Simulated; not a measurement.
**Structure optimisation: cadmium, diamond**

These are results of DFT, PBE, plane waves (420 eV) with PAW, scalar-relativistic, not measurements.

k-point mesh 9×9×9, Fermi-Dirac smearing 0.1 eV, no spin polarisation. Cell and atoms relax.

Starting structure:

```yaml
crystal:
  lattice:
    - [0.0, 3.0772608027, 3.0772608027]
    - [3.0772608027, 0.0, 3.0772608027]
    - [3.0772608027, 3.0772608027, 0.0]
  atoms:
    - { symbol: Cd, position: [0.125, 0.125, 0.125] }
    - { symbol: Cd, position: [0.875, 0.875, 0.875] }
hamiltonian:
  xc: pbe
  pseudopotentials:
    kind: paw
    paw:
      Cd: "pseudopotentials/Cd.paw"
basis:
  ecutwfc: 420
  fft_grid_basis: typed
kpoints:
  mp_grid: { grid: [9, 9, 9], shift: [0, 0, 0] }
magnetization:
  spin_polarized: false
scf:
  occupations: { method: fermi_dirac, width: 0.1 }
relax:
  max_steps: 60
  f_tol: 0.01
  cell: {}
```

What cell does the relaxation end in?

Fd-3m with a = 6.680 Å; 37.27 Å³ per atom against 29.14 at the start (27.9 %).

How much energy does the relaxation gain?

147.9 meV per atom.

Timing: the PBE relaxation behind this (2 atoms in its input) took 26 s (wall time) on one thread (processor not recorded). The program was a development build.
